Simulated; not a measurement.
Elements on the sites of an ideal rock salt lattice, at a guessed lattice constant:

```
N O Al Ta
1.0
    -4.08040    4.08040    0.00000
    -4.08040    0.00000    4.08040
     0.00000    4.08040    4.08040
N O Al Ta
4 4 4 4
Direct
  0.75000 0.75000 0.75000
  0.25000 0.75000 0.75000
  0.75000 0.75000 0.25000
  0.25000 0.75000 0.25000
  0.75000 0.25000 0.75000
  0.25000 0.25000 0.75000
  0.75000 0.25000 0.25000
  0.25000 0.25000 0.25000
  0.00000 0.00000 0.00000
  0.00000 0.50000 0.00000
  0.50000 0.00000 0.50000
  0.50000 0.50000 0.50000
  0.50000 0.00000 0.00000
  0.00000 0.00000 0.50000
  0.50000 0.50000 0.00000
  0.00000 0.50000 0.50000
```

Cell and atoms were relaxed without symmetry on coarser meshes and computed once more. Theory: DFT PBE, scalar-relativistic, plane waves, PAW.

Cutoff 420 eV; k points 7×7×7 on the computed 16-atom cell (Γ-centred); Gaussian smearing, width 0.10 eV; no spin polarisation.

The relaxation ran on 3×3×3 k points with a smearing of 0.1 eV, from sites shaken by 0.02 Å.

**Question.** What does the relaxation give?

**Answer.** A volume of 11.35 Å³/atom and no gap on the mesh. It lies 1.21 eV/atom below the elements' standard states (static lattices, no corrections for gases). The atoms leave their sites by 0.50 Å (root mean square) and 0.88 Å at most, and the cell stretches by up to 20.1 % at fixed volume, so the lattice hasn't survived.

```
N O Al Ta
1.0
    -4.56501    5.49336    0.56803
    -4.45281    0.68022    4.45280
    -0.56791    5.49347    4.56511
N O Al Ta
4 4 4 4
Cartesian
  -7.1031 9.5523 7.0994
  -4.8828 5.5542 6.8771
  -6.8814 5.5543 4.8793
  -4.4746 2.5372 4.4704
  -5.0229 8.0553 5.0182
  -3.1128 6.3333 5.0673
  -5.0714 6.3331 3.1087
  -2.4395 2.4874 2.4349
  -9.4037 11.5129 9.3999
  -2.3112 0.4697 2.3071
  -6.8493 6.0441 6.8459
  -4.9182 5.9846 4.9141
  -6.4900 3.4099 4.5488
  -4.5518 3.4097 6.4860
  -4.5330 3.2853 2.4730
  -2.4775 3.2870 4.5277
```

The final mesh leaves forces up to 0.39 eV/Å and stresses up to 0.6 GPa: the relaxation ran on a coarser mesh, so the cell's shape, its bonds and its energy belong partly to that mesh.

Spin-orbit coupling is left out, which matters for the bands of heavy elements.

Time and hardware: 6 timed runs behind this took 1.9 s to 3.7 min of wall time each (median 22 s), on 1 to 4 threads of Arm Neoverse V2 (where recorded). Among them: PBE single point, 1.7 min on 4 threads; PBE cell relaxation, 3.7 min on 4 threads. Launch command of the longest: `dft run input.yaml --threads 4 --pin off --max-ram 9216MiB --backend cpu --events-out ev --progress --plain --runs-dir out`. The times give a sense of scale, and aren't a controlled comparison. Some hosts were shared, so the times are rough. The program was a development build.
